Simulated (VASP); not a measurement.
# Li2O in VASP: work function with PBE+D3(BJ)

Aim: the work function of Li2O with PBE+D3(BJ).

All numbers are computed with VASP 6.6.1; they aren't measurements. Logs are shortened: lines on timing, memory, paths and dates and some standing lists are left out, and cuts for length are marked.

## Step 1: The slab as given

The cell holds a slab with vacuum, 15 atoms: a = 3.196 Å, b = 3.196 Å, c = 25.741 Å, α = 90.00°, β = 90.00°, γ = 120.00°.

The cell was built by a generator and needn't be a form met in nature.

## Step 2: Work function, PBE+D3(BJ)

INCAR reads:

```
SYSTEM = Li2O
PREC     = Accurate       ! precision mode
ENCUT    = 520            ! plane-wave cutoff, eV
EDIFF    = 1E-6           ! SCF threshold, eV
ISMEAR   = 0              ! smearing method
SIGMA    = 0.03           ! smearing width, eV
LREAL    = .False.        ! projectors in reciprocal space
LASPH    = .True.         ! aspherical terms in the spheres
NELM     = 80             ! most SCF steps
ALGO     = Normal         ! electronic algorithm
ISIF     = 2              ! what is computed and relaxed
LWAVE    = .False.        ! write WAVECAR
LCHARG   = .True.         ! write CHGCAR
LDIPOL   = .True.       
IDIPOL   = 3            
DIPOL    = 0.5 0.5 0.500
GGA      = PE             ! functional
IVDW     = 12             ! dispersion correction
LVHAR    = .True.       
LVACPOTAV= .True.       
KPAR     = 4
```

KPOINTS reads:

```
regular mesh
0
Gamma
  9 9 1
  0 0 0
```

POSCAR reads:

```
Li2O                                    
1.0
    3.1955711100      0.0000000000      0.0000000000
   -1.5977855600      2.7674457500      0.0000000000
    0.0000000000      0.0000000000     25.7412282900
  Li              O             
    10     5
Direct
     1.0000000000000000    0.0000000000000000    0.2704061739820175
     0.3333330000000032    0.6666669999999968    0.3210995948205999
     0.6666669999999968    0.3333330000000032    0.3723691931227595
     0.0000000000000000    1.0000000000000000    0.4235666693693941
     0.3333330000000032    0.6666669999999968    0.4744658125844349
     0.6666669999999968    0.3333330000000032    0.5255341874155650
     1.0000000000000000    0.0000000000000000    0.5764333306306058
     0.3333330000000032    0.6666669999999968    0.6276308068772406
     0.6666669999999968    0.3333330000000032    0.6789004051794002
     1.0000000000000000    0.0000000000000000    0.7295938260179824
     0.6666669999999968    0.3333330000000032    0.2946853322974514
     0.3333330000000032    0.6666669999999968    0.3979457012314359
     1.0000000000000000    0.0000000000000000    0.4999980899999983
     0.6666669999999968    0.3333330000000032    0.6020504787685611
     0.3333330000000032    0.6666669999999968    0.7053146677025485
```

Potentials or basis: VASP PAW PBE potentials, release 64 (Li_sv, O).

On the command line:

```console
cat potpaw_PBE.64/Li_sv/POTCAR potpaw_PBE.64/O/POTCAR > POTCAR
mpirun -np 4 vasp_std > vasp.out
```

OUTCAR:

```text
SYSTEM = Li2O
   PREC = Accurate
   ENCUT = 520
   EDIFF = 1E-6
   ISMEAR = 0
   LREAL = .False.
   LASPH = .True.
   NELM = 80
   ISIF = 2
   GGA = PE
   IVDW = 12
 IVDW          = 12

 ion  position               nearest neighbor table
   1  0.000  0.000  0.270-  11 1.95  11 1.95  11 1.95   2 2.26   2 2.26   2 2.26
   2  0.333  0.667  0.321-  11 1.97  11 1.97  11 1.97  12 1.98   1 2.26   1 2.26   1 2.26   3 2.27
                             3 2.27   3 2.27
   3  0.667  0.333  0.372-  12 1.96  12 1.96  12 1.96  11 2.00   4 2.27   4 2.27   4 2.27   2 2.27
                             2 2.27   2 2.27
   4  0.000  0.000  0.424-  12 1.96  12 1.96  12 1.96  13 1.97   5 2.26   5 2.26   5 2.26   3 2.27
                             3 2.27   3 2.27
   5  0.333  0.667  0.474-  13 1.96  13 1.96  13 1.96  12 1.97   4 2.26   4 2.26   4 2.26   6 2.27
                             6 2.27   6 2.27
   6  0.667  0.333  0.526-  13 1.96  13 1.96  13 1.96  14 1.97   7 2.26   7 2.26   7 2.26   5 2.27
                             5 2.27   5 2.27
   7  0.000  0.000  0.576-  14 1.96  14 1.96  14 1.96  13 1.97   6 2.26   6 2.26   6 2.26   8 2.27
                             8 2.27   8 2.27
   8  0.333  0.667  0.628-  14 1.96  14 1.96  14 1.96  15 2.00   7 2.27   7 2.27   7 2.27   9 2.27
                             9 2.27   9 2.27
   9  0.667  0.333  0.679-  15 1.97  15 1.97  15 1.97  14 1.98  10 2.26  10 2.26  10 2.26   8 2.27
                             8 2.27   8 2.27
  10  0.000  0.000  0.730-  15 1.95  15 1.95  15 1.95   9 2.26   9 2.26   9 2.26
  11  0.667  0.333  0.295-   1 1.95   1 1.95   1 1.95   2 1.97   2 1.97   2 1.97   3 2.00
  12  0.333  0.667  0.398-   3 1.96   3 1.96   3 1.96   4 1.96   4 1.96   4 1.96   5 1.97   2 1.98

  13  0.000  0.000  0.500-   5 1.96   5 1.96   5 1.96   6 1.96   6 1.96   6 1.96   4 1.97   7 1.97

  14  0.667  0.333  0.602-   8 1.96   8 1.96   8 1.96   7 1.96   7 1.96   7 1.96   6 1.97   9 1.98

  15  0.333  0.667  0.705-  10 1.95  10 1.95  10 1.95   9 1.97   9 1.97   9 1.97   8 2.00

  LATTYP: Found a hexagonal cell.
 ALAT       =     3.1955711100
 C/A-ratio  =     8.0552825783

  Lattice vectors:

 A1 = (   3.1955711100,   0.0000000000,   0.0000000000)
 A2 = (  -1.5977855600,   2.7674457500,   0.0000000000)
 A3 = (   0.0000000000,   0.0000000000,  25.7412282900)

Analysis of symmetry for initial positions (statically):
=====================================================================
 Subroutine PRICEL returns:
 Original cell was already a primitive cell.

 Routine SETGRP: Setting up the symmetry group for a
 hexagonal supercell.

 Subroutine GETGRP returns: Found 12 space group operations
 (whereof 12 operations were pure point group operations)
 out of a pool of 24 trial point group operations.

The static configuration has the point symmetry D_3d.

Analysis of symmetry for dynamics (positions and initial velocities):
=====================================================================
 Subroutine PRICEL returns:
 Original cell was already a primitive cell.

 Routine SETGRP: Setting up the symmetry group for a
 hexagonal supercell.

 Subroutine GETGRP returns: Found 12 space group operations
 (whereof 12 operations were pure point group operations)
 out of a pool of 24 trial point group operations.

The dynamic configuration has the point symmetry D_3d.

 Subroutine INISYM returns: Found 12 space group operations
 (whereof 12 operations are pure point group operations),
 and found     1 'primitive' translations

----------------------------------------------------------------------------------------

                                     Primitive cell

  volume of cell :     227.6443

  direct lattice vectors                    reciprocal lattice vectors
     3.195571110  0.000000000  0.000000000     0.312933108  0.180672016  0.000000000
    -1.597785560  2.767445750  0.000000000     0.000000000  0.361344030  0.000000000
     0.000000000  0.000000000 25.741228290     0.000000000  0.000000000  0.038848185

  length of vectors
     3.195571110  3.195571103 25.741228290     0.361344029  0.361344030  0.038848185

  position of ions in fractional coordinates (direct lattice)
     0.000000000  0.000000000  0.270406174
     0.333333000  0.666667000  0.321099595
     0.666667000  0.333333000  0.372369193
     0.000000000  0.000000000  0.423566669
     0.333333000  0.666667000  0.474465813
     0.666667000  0.333333000  0.525534187
     0.000000000  0.000000000  0.576433331
     0.333333000  0.666667000  0.627630807
     0.666667000  0.333333000  0.678900405
[... 55 lines left out ...]
  0.222222 -0.000000  0.000000      6.000000
  0.333333 -0.000000  0.000000      6.000000
  0.444444 -0.000000  0.000000      6.000000
  0.111111  0.111111  0.000000      6.000000
  0.222222  0.111111  0.000000     12.000000
  0.333333  0.111111  0.000000     12.000000
  0.444444  0.111111  0.000000      6.000000
  0.222222  0.222222  0.000000      6.000000
  0.333333  0.222222  0.000000     12.000000
  0.333333  0.333333  0.000000      2.000000
   k-points           NKPTS =     12   k-points in BZ     NKDIM =     12   number of bands    NBANDS=     38
   number of dos      NEDOS =    301   number of ions     NIONS =     15
   total plane-waves  NPLWV = 110592
   dimension x,y,z NGX =    24 NGY =   24 NGZ =  192
   dimension x,y,z NGXF=    48 NGYF=   48 NGZF=  384
   ions per type =              10   5
   NGX,Y,Z   is equivalent  to a cutoff of  12.49, 12.49, 12.40 a.u.
   NGXF,Y,Z  is equivalent  to a cutoff of  24.97, 24.97, 24.80 a.u.
 SYSTEM =  Li2O
   PREC   = accura    normal or accurate (medium, high low for compatibility)
   ISTART =      0    job   : 0-new  1-cont  2-samecut
   ICHARG =      2    charge: 1-file 2-atom 10-const
   ISPIN  =      1    spin polarized calculation?
   LNONCOLLINEAR =      F non collinear calculations
   LSORBIT =      F    spin-orbit coupling
   LASPH  =      T    aspherical Exc in radial PAW
   ENCUT  =  520.0 eV  38.22 Ry    6.18 a.u.   5.94  5.94 47.86*2*pi/ulx,y,z
   NELM   =     80;   NELMIN=  2; NELMDL= -5     # of ELM steps
   EDIFF  = 0.1E-05   stopping-criterion for ELM
   LREAL  =      F    real-space projection
   EDIFFG = 0.1E-04   stopping-criterion for IOM
   NSW    =      0    number of steps for IOM
   IBRION =     -1    ionic relax: 0-MD 1-quasi-New 2-CG
   NFREE  =      0    steps in history (QN), initial steepest desc. (CG)
   ISIF   =      2    stress and relaxation
   ISYM   =      2    0-nonsym 1-usesym 2-fastsym
   POTIM  = 0.5000    time-step for ionic-motion
   TEBEG  =    0.0;   TEEND  =   0.0 temperature during run
   PSTRESS=    0.0 pullay stress
   NELECT =      60.0000    total number of electrons
   NUPDOWN=      -1.0000    fix difference up-down
   EMIN   =  10.00;   EMAX   =-10.00  energy-range for DOS
   EFERMI =   0.00;   METHOD = LEGACY
   ISMEAR =     0;   SIGMA  =   0.03  broadening in eV -4-tet -1-fermi 0-gaus
   EFERMI_NEDOS =   21; number of points for ismear=-14 and -15
   IALGO  =     38    algorithm
   IMIX   =      4    mixing-type and parameters
     AMIX     =   0.40;   BMIX     =  1.00
     AMIX_MAG =   1.60;   BMIX_MAG =  1.00
  volume/ion in A,a.u.               =      15.18       102.41
  Fermi-wavevector in a.u.,A,eV,Ry     =   1.049638  1.983529 14.990087  1.101740
  Thomas-Fermi vector in A             =   2.184609
   LORBIT       =      0    0 simple, 1 ext, 2 COOP (PROOUT), +10 PAW based schemes
   GGA     = PE    functional components
   LHFCALC =     F    Hartree Fock is set to
   AEXX    =    0.0000 exact exchange contribution
   IVDW    =    12    specifies the selected vdW correction
   LEPSILON=     F    determine dielectric tensor
   LRPA    =     F    only Hartree local field effects (RPA)
 non-spin polarized calculation
 Gauss-broadening in eV      SIGMA  =   0.03
  energy-cutoff  :      520.00
  volume of cell :      227.64
 maximum number of plane-waves:      6169
 NGX is ok and might be reduce to    24
   NGX = 11   NGY = 11   NGZ = 95

 number of electron      60.0000072 magnetization

 dipolmoment           0.000000      0.000000      0.000788 electrons x Angstroem

 Free energy of the ion-electron system (eV)
  ---------------------------------------------------
  ext. energy  EPLUGINS =         0.00000000
  ---------------------------------------------------
  free energy    TOTEN  =       -71.07795476 eV

  energy without entropy =      -71.07795476  energy(sigma->0) =      -71.07795476

 E-fermi :  -0.7895     XC(G=0):  -5.6836

 val. band max:       -1.0340688584   @ k =   0.0000   0.0000   0.0000
 cond. band min:       1.9071558838   @ k =   0.0000   0.0000   0.0000
 fundamental gap:      2.9412247422
 Fermi energy:        -0.7894976273

 k-point     1 :       0.0000    0.0000    0.0000
  band No.  band energies     occupation
      1     -44.2596      2.00000
      2     -44.2435      2.00000
      3     -43.9845      2.00000
      4     -43.9334      2.00000
      5     -43.8677      2.00000
      6     -43.7867      2.00000
[... 481 lines left out ...]
     37       7.7788      0.00000
     38       7.8264      0.00000

------------------------ aborting loop because EDIFF is reached ----------------------------------------

 Edisp (eV)   -3.51761

 E8    (eV) :    -1.3996

  FORCE on cell =-STRESS in cart. coord.  units (eV):
  Direction    XX          YY          ZZ          XY          YZ          ZX
  --------------------------------------------------------------------------------------
  -------------------------------------------------------------------------------------
  Total      -1.18851    -1.18851    -0.28115     0.00000    -0.00000     0.00000
  in kB      -8.36481    -8.36481    -1.97876     0.00000    -0.00000     0.00000
  external pressure =       -6.24 kB  Pullay stress =        0.00 kB

 VOLUME and BASIS-vectors are now :
 -----------------------------------------------------------------------------
  energy-cutoff  :      520.00
  volume of cell :      227.64
      direct lattice vectors                 reciprocal lattice vectors
     3.195571110  0.000000000  0.000000000     0.312933108  0.180672016  0.000000000
    -1.597785560  2.767445750  0.000000000     0.000000000  0.361344030  0.000000000
     0.000000000  0.000000000 25.741228290     0.000000000  0.000000000  0.038848185

 POSITION                                       TOTAL-FORCE (eV/Angst)
 -----------------------------------------------------------------------------------
      0.00000      0.00000      6.96059         0.000000      0.000000     -0.002498
     -0.00000      1.84496      8.26550        -0.000000     -0.000000     -0.001604
      1.59779      0.92248      9.58524        -0.000000      0.000000      0.002493
      0.00000      0.00000     10.90313        -0.000000      0.000000      0.000087
     -0.00000      1.84496     12.21333        -0.000000      0.000000      0.000445
      1.59779      0.92248     13.52790         0.000000     -0.000000     -0.000445
      0.00000      0.00000     14.83810         0.000000     -0.000000     -0.000087
     -0.00000      1.84496     16.15599         0.000000     -0.000000     -0.002493
      1.59779      0.92248     17.47573         0.000000      0.000000      0.001604
      0.00000      0.00000     18.78064         0.000000      0.000000      0.002498
      1.59779      0.92248      7.58556         0.000000     -0.000000      0.006439
     -0.00000      1.84496     10.24361        -0.000000     -0.000000     -0.005875
      0.00000      0.00000     12.87056         0.000000      0.000000     -0.000000
      1.59779      0.92248     15.49752        -0.000000      0.000000      0.005875
     -0.00000      1.84496     18.15567         0.000000      0.000000     -0.006439
 -----------------------------------------------------------------------------------
    total drift:                               -0.000000      0.000000      0.250399

  FREE ENERGIE OF THE ION-ELECTRON SYSTEM (eV)
  ---------------------------------------------------
  free  energy   TOTEN  =       -74.5955663633 eV

  energy  without entropy=      -74.5955663633  energy(sigma->0) =      -74.59556636

 vacuum level on the upper side and lower side of the slab         2.858         2.841
```

Wall time 63 s (4 MPI ranks of AMD EPYC 7R13 (Zen 3), shared host); peak memory 0.33 GiB.

What came out:

```
Free energy                            : -74.5956 eV
Largest force                          : 0.006 eV/Å
Band gap on the k mesh                 : 2.94 eV, direct
Dispersion energy per atom             : -0.235 eV
Ionisation potential of the upper face : 3.89 eV
```

Forces in eV/Å, atoms in the order of the input:
```
Li   0.000  0.000 -0.002
Li   0.000  0.000 -0.002
Li   0.000  0.000  0.002
Li   0.000  0.000  0.000
Li   0.000  0.000  0.000
Li   0.000  0.000  0.000
Li   0.000  0.000  0.000
Li   0.000  0.000 -0.002
Li   0.000  0.000  0.002
Li   0.000  0.000  0.002
O    0.000  0.000  0.006
O    0.000  0.000 -0.006
O    0.000  0.000  0.000
O    0.000  0.000  0.006
O    0.000  0.000 -0.006
```

Caveat: the cutoff is under 1.25 times the usual one of these potentials, so pressure, stress and relaxed cells hold a basis-set (Pulay) error.
